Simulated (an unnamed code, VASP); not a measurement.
# Si (amorphous Si) in two plane-wave programs, part 2 of 3

Aim: how closely do two programs agree when they are given the same cell, functional and k mesh? Of the first pair: The cell is taken from a series of runs on this material, whose earlier steps may have relaxed, scaled, displaced or heated it; both programs get it as it stands.

VASP 6.6.1 and the unnamed code.

So far. Step 4 (Differences): The forces differ by 3.8 meV/Å r.m.s., which is 0.6 % of the r.m.s. force of 0.685 eV/Å (both taken over all components).

**5. The unnamed code: relaxation, PBEsol**

Level of this step: the unnamed code beside VASP: Kohn-Sham DFT, plane waves, PBEsol (unnamed code).

The two programs are compared at the cell with which this relaxation starts, whose forces are those of its first step. This pair takes another cell of the material, with 99 atoms against 100 for the pair before.

The structure compared here is the start of the unnamed-code relaxation; VASP solves that cell, so the two are compared at the walk's first step.

The input, input.yaml:

```yaml
crystal:
  lattice:
    - [12.7275, 0.0, 0.0]
    - [0.0, 12.7275, 0.0]
    - [0.0, 0.0, 12.7275]
  atoms:
    - { symbol: Si, position: [0.65428, 0.37276, 0.6223] }
    - { symbol: Si, position: [0.6895, 0.1091, 0.74222] }
    - { symbol: Si, position: [0.14005, 0.65323, 0.2991] }
    - { symbol: Si, position: [0.17741, 0.34765, 0.3969] }
[... 3 atom lines left out ...]
    - { symbol: Si, position: [0.07734, 0.87732, 0.11307] }
    - { symbol: Si, position: [0.03547, 0.57038, 0.03303] }
[... 1 atom line left out ...]
    - { symbol: Si, position: [0.42748, 0.61407, 0.34532] }
[... 1 atom line left out ...]
    - { symbol: Si, position: [0.11901, 0.41061, 0.56146] }
    - { symbol: Si, position: [0.70556, 0.54491, 0.6588] }
[... 3 atom lines left out ...]
    - { symbol: Si, position: [0.95072, 0.46342, 0.50172] }
[... 2 atom lines left out ...]
    - { symbol: Si, position: [0.15127, 0.90845, 0.43671] }
    - { symbol: Si, position: [0.0695, 0.73556, 0.73915] }
    - { symbol: Si, position: [0.67554, 0.74397, 0.21958] }
    - { symbol: Si, position: [0.18276, 0.68766, 0.59577] }
    - { symbol: Si, position: [0.88824, 0.54822, 0.65253] }
    - { symbol: Si, position: [0.0669, 0.01279, 0.80091] }
    - { symbol: Si, position: [0.96308, 0.45463, 0.79468] }
    - { symbol: Si, position: [0.7142, 0.46196, 0.33357] }
[... 3 atom lines left out ...]
    - { symbol: Si, position: [0.85372, 0.57506, 0.38535] }
[... 1 atom line left out ...]
    - { symbol: Si, position: [0.15488, 0.07945, 0.51822] }
    - { symbol: Si, position: [0.45581, 0.62127, 0.52459] }
[... 2 atom lines left out ...]
    - { symbol: Si, position: [0.06242, 0.94328, 0.28172] }
    - { symbol: Si, position: [0.17153, 0.4687, 0.25615] }
[... 1 atom line left out ...]
    - { symbol: Si, position: [0.79214, 0.71268, 0.49605] }
    - { symbol: Si, position: [0.356, 0.4595, 0.27164] }
[... 1 atom line left out ...]
    - { symbol: Si, position: [0.85236, 0.66768, 0.22168] }
[... 3 atom lines left out ...]
    - { symbol: Si, position: [0.35723, 0.80801, 0.10479] }
[... 2 atom lines left out ...]
    - { symbol: Si, position: [0.35037, 0.80355, 0.76388] }
[... 5 atom lines left out ...]
    - { symbol: Si, position: [0.01105, 0.05832, 0.63156] }
[... 5 atom lines left out ...]
    - { symbol: Si, position: [0.01777, 0.11881, 0.25606] }
[... 1 atom line left out ...]
    - { symbol: Si, position: [0.17878, 0.86204, 0.82095] }
[... 2 atom lines left out ...]
    - { symbol: Si, position: [0.39238, 0.45417, 0.56474] }
[... 1 atom line left out ...]
    - { symbol: Si, position: [0.32655, 0.85586, 0.4081] }
[... 1 atom line left out ...]
    - { symbol: Si, position: [0.89365, 0.92762, 0.57446] }
    - { symbol: Si, position: [0.35966, 0.76986, 0.5747] }
[... 1 atom line left out ...]
    - { symbol: Si, position: [0.23901, 0.51769, 0.64377] }
[... 3 atom lines left out ...]
    - { symbol: Si, position: [0.89447, 0.86693, 0.24724] }
    - { symbol: Si, position: [0.30802, 0.73394, 0.27209] }
    - { symbol: Si, position: [0.03388, 0.70395, 0.15712] }
[... 3 atom lines left out ...]
    - { symbol: Si, position: [0.62569, 0.68127, 0.56719] }
    - { symbol: Si, position: [0.80892, 0.79739, 0.83281] }
    - { symbol: Si, position: [0.89006, 0.75, 0.66326] }
    - { symbol: Si, position: [0.07254, 0.59135, 0.85538] }
[... 3 atom lines left out ...]
    - { symbol: Si, position: [0.82035, 0.87427, 0.41457] }
    - { symbol: Si, position: [0.23968, 0.51684, 0.83096] }
[... 1 atom line left out ...]
    - { symbol: Si, position: [0.74968, 0.0492, 0.57364] }
[... 2 atom lines left out ...]
    - { symbol: Si, position: [0.45184, 0.96278, 0.32352] }
    - { symbol: Si, position: [0.08919, 0.11972, 0.0873] }
kpoints:
  mp_grid: { grid: [1, 1, 1] }
hamiltonian:
  xc: pbesol
  pseudopotentials: { kind: paw, paw: { folder: soft_1 }, xc_functional: pbe }
scf:
  occupations: { method: fermi_dirac, width: 0.05 }
output:
  forces: true
  eigenvalues: true
relax:
  f_tol: 0.05
  max_steps: 90
```

Run with:

```console
dft run input.yaml --threads 4 --pin off --max-ram 8192MiB --backend cpu --events-out ev --progress --plain --runs-dir out
```

Numbers of over 12 decimals in the logs are rounded to 6 here.

The log of the run:

```text
[...]
Crystal: 99 atoms, lattice volume = 2061.718 Å³
Basis set: ecut = 420 eV, 40339 PW (Γ), exchange–correlation on 180×180×180 points (8 copies of the dense FFT grid, shifted against one another)
Bands: 297, of which v1, the nominal top of the filled ones, is band 198 counted from 1 (197 counted from 0)
Symmetry: 1 space group operations
[...]
k-points: 1
[...]
SCF iter   1: F=—  HF=-61513.008154 eV  |F-HF|=—  |Δ(HF+E_count)|=         —  Δρ=4.14e-2  dr2=4.20e1  ethr=3.10e-3  ⟨swp⟩=7.0  Hψ=1544  notcnv=0  defer=57
[...]
- { symbol: Si, position: [0.144086, 0.638982, 0.320522] }
    - { symbol: Si, position: [0.178314, 0.348902, 0.392365] }
    - { symbol: Si, position: [0.763189, 0.654900, 0.949184] }
    - { symbol: Si, position: [0.066965, 0.321940, 0.714511] }
    - { symbol: Si, position: [0.580882, 0.238953, 0.198980] }
    - { symbol: Si, position: [0.077443, 0.870146, 0.126919] }
[...]
- { symbol: Si, position: [0.801032, 0.092348, 0.896518] }
    - { symbol: Si, position: [0.641803, 0.863799, 0.904528] }
    - { symbol: Si, position: [0.447158, 0.963545, 0.320254] }
    - { symbol: Si, position: [0.090214, 0.115421, 0.094089] }
```

Elapsed: 94 s, on 4 threads of Arm Neoverse V1, shared host; peak memory 2 GiB.

**6. VASP: single point, PBEsol, start cell, pair 2**

The same cell, functional, mesh and smearing now go to VASP, with its own data sets.

The input, INCAR:

```
SYSTEM = Si
PREC = Accurate
ENCUT = 400
EDIFF = 1E-06
NELM = 120
ISMEAR = -1
SIGMA = 0.05
LREAL = Auto
ALGO = Normal
GGA = PS
NBANDS = 272
LORBIT = 11
LWAVE = .FALSE.
LCHARG = .FALSE.
ISIF = 2
LASPH = .TRUE.
GGA_COMPAT = .FALSE.
EFERMI = MIDGAP
NCORE = 2
```

The input, POSCAR:

```
Si
1.0
   12.7275000000      0.0000000000      0.0000000000
    0.0000000000     12.7275000000      0.0000000000
    0.0000000000      0.0000000000     12.7275000000
Si
99
Direct
    0.6542761736      0.3727597721      0.6222981732
    0.6894991161      0.1091023375      0.7422196032
    0.1400510705      0.6532311923      0.2991003732
    0.1774111177      0.3476487920      0.3968964840
[... 3 atom lines left out ...]
    0.0773364761      0.8773207621      0.1130701237
    0.0354665095      0.5703791004      0.0330308387
[... 1 atom line left out ...]
    0.4274837949      0.6140718916      0.3453231192
[... 1 atom line left out ...]
    0.1190100177      0.4106069534      0.5614614025
    0.7055588293      0.5449066981      0.6588018071
[... 3 atom lines left out ...]
    0.9507208800      0.4634217246      0.5017167551
[... 2 atom lines left out ...]
    0.1512708702      0.9084502062      0.4367079159
    0.0695030446      0.7355568651      0.7391475152
    0.6755372225      0.7439717148      0.2195796504
    0.1827617364      0.6876605775      0.5957729326
    0.8882419957      0.5482223532      0.6525319191
    0.0669023767      0.0127912002      0.8009114123
    0.9630799450      0.4546297388      0.7946808093
    0.7142015321      0.4619603221      0.3335690434
[... 3 atom lines left out ...]
    0.8537183265      0.5750618739      0.3853466902
[... 1 atom line left out ...]
    0.1548772343      0.0794500098      0.5182164604
    0.4558082891      0.6212689059      0.5245884895
[... 2 atom lines left out ...]
    0.0624238853      0.9432802986      0.2817206836
    0.1715262227      0.4687016303      0.2561461402
[... 1 atom line left out ...]
    0.7921429974      0.7126772736      0.4960518562
    0.3560007857      0.4595010803      0.2716401493
[... 1 atom line left out ...]
    0.8523590650      0.6676802200      0.2216774700
[... 3 atom lines left out ...]
    0.3572264781      0.8080062856      0.1047888431
[... 2 atom lines left out ...]
    0.3503673149      0.8035513652      0.7638813593
[... 5 atom lines left out ...]
    0.0110469456      0.0583225300      0.6315615793
[... 5 atom lines left out ...]
    0.0177725398      0.1188135926      0.2560597132
[... 1 atom line left out ...]
    0.1787782361      0.8620388922      0.8209467688
[... 2 atom lines left out ...]
    0.3923787075      0.4541661756      0.5647377725
[... 1 atom line left out ...]
    0.3265527401      0.8558632882      0.4081005696
[... 1 atom line left out ...]
    0.8936476134      0.9276212925      0.5744568847
    0.3596621489      0.7698605382      0.5747004518
[... 1 atom line left out ...]
    0.2390100177      0.5176900412      0.6437713612
[... 3 atom lines left out ...]
    0.8944725987      0.8669338048      0.2472362994
    0.3080180711      0.7339383225      0.2720879984
    0.0338793950      0.7039481438      0.1571164801
[... 3 atom lines left out ...]
    0.6256923984      0.6812728344      0.5671891573
    0.8089176979      0.7973914752      0.8328108427
    0.8900569633      0.7499980357      0.6632567276
    0.0725437046      0.5913494402      0.8553761540
[... 3 atom lines left out ...]
    0.8203496366      0.8742722451      0.4145668827
    0.2396778629      0.5168414850      0.8309565901
[... 1 atom line left out ...]
    0.7496837556      0.0492005500      0.5736397564
[... 2 atom lines left out ...]
    0.4518405028      0.9627813789      0.3235199371
    0.0891926930      0.1197171479      0.0872991554
```

The input, KPOINTS:

```
Automatic mesh
0
Gamma
1 1 1
0 0 0
```

The projector-augmented-wave data sets are Si (PBE family, release 64).

Run with:

```console
mpirun -np 8 vasp_gam
```

The log of the run:

```text
[banner, memory and clock lines left out]
running    8 mpi-ranks, on    1 nodes
[...]
[... a notice as in an earlier step ...]

 LDA part: xc-table for (Slater+PW92), standard interpolation
 POSCAR, INCAR and KPOINTS ok, starting setup
[...]
entering main loop
       N       E                     dE             d eps       ncg     rms          rms(c)
DAV:   1     0.163004296359E+04    0.16300E+04   -0.14603E+05   544   0.104E+03
DAV:   2    -0.343582481551E+03   -0.19736E+04   -0.18442E+04   696   0.192E+02
DAV:   3    -0.547952895556E+03   -0.20437E+03   -0.19864E+03   688   0.555E+01
DAV:   4    -0.554121821138E+03   -0.61689E+01   -0.61103E+01   664   0.117E+01
[...]
DAV:  17    -0.542476341563E+03   -0.72774E-05   -0.59897E-06   576   0.316E-03    0.273E-03
DAV:  18    -0.542476343680E+03   -0.21171E-05   -0.18322E-06   504   0.176E-03    0.121E-03
DAV:  19    -0.542476344248E+03   -0.56777E-06   -0.62633E-07   432   0.110E-03
   1 F= -.54247634E+03 E0= -.54240144E+03  d E =-.149802E+00
```

From OUTCAR (step 6):

```text
  FREE ENERGIE OF THE ION-ELECTRON SYSTEM (eV)
  ---------------------------------------------------
  free  energy   TOTEN  =      -542.4763442481 eV

  energy  without entropy=     -542.3265418961  energy(sigma->0) =     -542.40144307

[... 2 further parts left out ...]
[key lines of the parts left out:]
E-fermi :   5.4996
```

The run ends at a pressure of -1.09 GPa, with forces up to 0.75 eV/Å.

**7. Comparison**

Forces on 9 of the 99 atoms, those with the largest forces and the largest differences (eV/Å; atoms numbered as in POSCAR):

```csv
atom,"unnamed code x, y, z","VASP x, y, z"
Si3,"0.251, -0.593, 0.381","0.244, -0.591, 0.391"
Si21,"0.146, 0.125, 0.546","0.141, 0.115, 0.555"
Si24,"0.427, 0.325, -0.421","0.424, 0.327, -0.429"
Si34,"0.137, 0.037, -0.363","0.142, 0.036, -0.362"
Si38,"0.351, -0.135, 0.259","0.357, -0.136, 0.263"
Si41,"-0.343, -0.053, 0.001","-0.341, -0.054, 0.002"
Si46,"0.032, 0.044, -0.064","0.029, 0.057, -0.069"
Si79,"-0.071, -0.033, -0.066","-0.065, -0.039, -0.080"
Si92,"-0.224, 0.217, -0.097","-0.229, 0.225, -0.097"
```

The forces differ by 3.9 meV/Å r.m.s., which is 3.9 % of the r.m.s. force of 0.101 eV/Å (both taken over all components).

**8. The unnamed code: relaxation, PBEsol**

The two programs are compared at the cell with which this relaxation starts, whose forces are those of its first step.

The structure compared here is the start of the unnamed-code relaxation; VASP solves that cell, so the two are compared at the walk's first step.

The input, input.yaml:

```yaml
crystal:
  lattice:
    - [12.7275, 0.0, 0.0]
    - [0.0, 12.7275, 0.0]
    - [0.0, 0.0, 12.7275]
  atoms:
    - { symbol: Si, position: [0.65428, 0.37276, 0.6223] }
    - { symbol: Si, position: [0.6895, 0.1091, 0.74222] }
[... 3 atom lines left out ...]
    - { symbol: Si, position: [0.06401, 0.31931, 0.71628] }
    - { symbol: Si, position: [0.57853, 0.23898, 0.19925] }
    - { symbol: Si, position: [0.07734, 0.87732, 0.11307] }
    - { symbol: Si, position: [0.03547, 0.57038, 0.03303] }
[... 2 atom lines left out ...]
    - { symbol: Si, position: [0.79987, 0.39126, 0.86551] }
[... 3 atom lines left out ...]
    - { symbol: Si, position: [0.77783, 0.17662, 0.42959] }
    - { symbol: Si, position: [0.28334, 0.2033, 0.89233] }
[... 1 atom line left out ...]
    - { symbol: Si, position: [0.85467, 0.54971, 0.07166] }
    - { symbol: Si, position: [0.66176, 0.32363, 0.4459] }
[... 5 atom lines left out ...]
    - { symbol: Si, position: [0.0669, 0.01279, 0.80091] }
    - { symbol: Si, position: [0.96308, 0.45463, 0.79468] }
    - { symbol: Si, position: [0.7142, 0.46196, 0.33357] }
[... 1 atom line left out ...]
    - { symbol: Si, position: [0.76651, 0.38243, 0.05029] }
    - { symbol: Si, position: [0.25928, 0.06368, 0.03812] }
[... 4 atom lines left out ...]
    - { symbol: Si, position: [0.94654, 0.99746, 0.05609] }
    - { symbol: Si, position: [0.07323, 0.20222, 0.40545] }
    - { symbol: Si, position: [0.06242, 0.94328, 0.28172] }
    - { symbol: Si, position: [0.17153, 0.4687, 0.25615] }
    - { symbol: Si, position: [0.92092, 0.27788, 0.48067] }
[... 5 atom lines left out ...]
    - { symbol: Si, position: [0.03125, 0.271, 0.0047] }
    - { symbol: Si, position: [0.76354, 0.2722, 0.72931] }
[... 4 atom lines left out ...]
    - { symbol: Si, position: [0.51108, 0.0905, 0.77656] }
[... 1 atom line left out ...]
    - { symbol: Si, position: [0.45837, 0.36549, 0.95372] }
[... 1 atom line left out ...]
    - { symbol: Si, position: [0.01105, 0.05832, 0.63156] }
    - { symbol: Si, position: [0.91216, 0.94801, 0.88281] }
    - { symbol: Si, position: [0.83505, 0.14548, 0.24522] }
[... 1 atom line left out ...]
    - { symbol: Si, position: [0.5401, 0.09537, 0.08175] }
[... 1 atom line left out ...]
    - { symbol: Si, position: [0.01777, 0.11881, 0.25606] }
    - { symbol: Si, position: [0.47093, 0.17835, 0.93246] }
[... 1 atom line left out ...]
    - { symbol: Si, position: [0.27262, 0.38121, 0.95704] }
    - { symbol: Si, position: [0.76324, 0.9849, 0.18362] }
[... 3 atom lines left out ...]
    - { symbol: Si, position: [0.68872, 0.00729, 0.014] }
[... 2 atom lines left out ...]
    - { symbol: Si, position: [0.12993, 0.41623, 0.07746] }
[... 1 atom line left out ...]
    - { symbol: Si, position: [0.64173, 0.90756, 0.31593] }
    - { symbol: Si, position: [0.92437, 0.22084, 0.65332] }
    - { symbol: Si, position: [0.68407, 0.53178, 0.83777] }
    - { symbol: Si, position: [0.89447, 0.86693, 0.24724] }
[... 2 atom lines left out ...]
    - { symbol: Si, position: [0.58016, 0.38237, 0.08536] }
[... 1 atom line left out ...]
    - { symbol: Si, position: [0.105, 0.1923, 0.84826] }
[... 1 atom line left out ...]
    - { symbol: Si, position: [0.80892, 0.79739, 0.83281] }
[... 3 atom lines left out ...]
    - { symbol: Si, position: [0.75099, 0.30963, 0.22225] }
[... 6 atom lines left out ...]
    - { symbol: Si, position: [0.79922, 0.09277, 0.89252] }
    - { symbol: Si, position: [0.64317, 0.86364, 0.90621] }
[... 1 atom line left out ...]
    - { symbol: Si, position: [0.08919, 0.11972, 0.0873] }
kpoints:
  mp_grid: { grid: [1, 1, 1] }
hamiltonian:
  xc: pbesol
  pseudopotentials: { kind: paw, paw: { folder: soft_1 }, xc_functional: pbe }
scf:
  occupations: { method: fermi_dirac, width: 0.05 }
output:
  forces: true
  eigenvalues: true
relax:
  f_tol: 0.05
  max_steps: 90
```

Run with:

```console
dft run input.yaml --threads 4 --pin off --max-ram 8192MiB --backend cpu --events-out ev --progress --plain --runs-dir out
```

The log of the run:

```text
[...]
Crystal: 99 atoms, lattice volume = 2061.718 Å³
Basis set: ecut = 420 eV, 40339 PW (Γ), exchange–correlation on 180×180×180 points (8 copies of the dense FFT grid, shifted against one another)
Bands: 297, of which v1, the nominal top of the filled ones, is band 198 counted from 1 (197 counted from 0)
Symmetry: 1 space group operations
[...]
k-points: 1
[...]
SCF iter   1: F=—  HF=-61513.523714 eV  |F-HF|=—  |Δ(HF+E_count)|=         —  Δρ=4.15e-2  dr2=4.18e1  ethr=3.10e-3  ⟨swp⟩=7.0  Hψ=1551  notcnv=0  defer=32
[...]
- { symbol: Si, position: [0.147518, 0.650934, 0.299512] }
    - { symbol: Si, position: [0.177407, 0.349602, 0.395120] }
    - { symbol: Si, position: [0.764573, 0.654721, 0.943245] }
    - { symbol: Si, position: [0.065838, 0.318210, 0.716042] }
    - { symbol: Si, position: [0.579906, 0.244574, 0.201574] }
    - { symbol: Si, position: [0.080969, 0.873168, 0.107044] }
[...]
- { symbol: Si, position: [0.809206, 0.102327, 0.884914] }
    - { symbol: Si, position: [0.649072, 0.873359, 0.908056] }
    - { symbol: Si, position: [0.456750, 0.965773, 0.327854] }
    - { symbol: Si, position: [0.067785, 0.128344, 0.080249] }
```

Run time: 2.4 min. Hardware: 4 threads of Arm Neoverse V1, shared host; peak memory 2 GiB.

(Continued in part 3 of 3.)

[Lines on the potential files, build, host, timing and source positions are cut from VASP's logs without a mark.]

[Logs are printed without paths, hosts, clocks, repeated set-up lines and the standing remarks that a program may print on its own settings, such as how far it seeks lower states.]

[Hosts, paths, dates, database ids (printed as entryN), source tags and the programs' standing remarks are cut or masked in the printed files.]

[VASP runs that did not converge can be left out without a line of their own.]
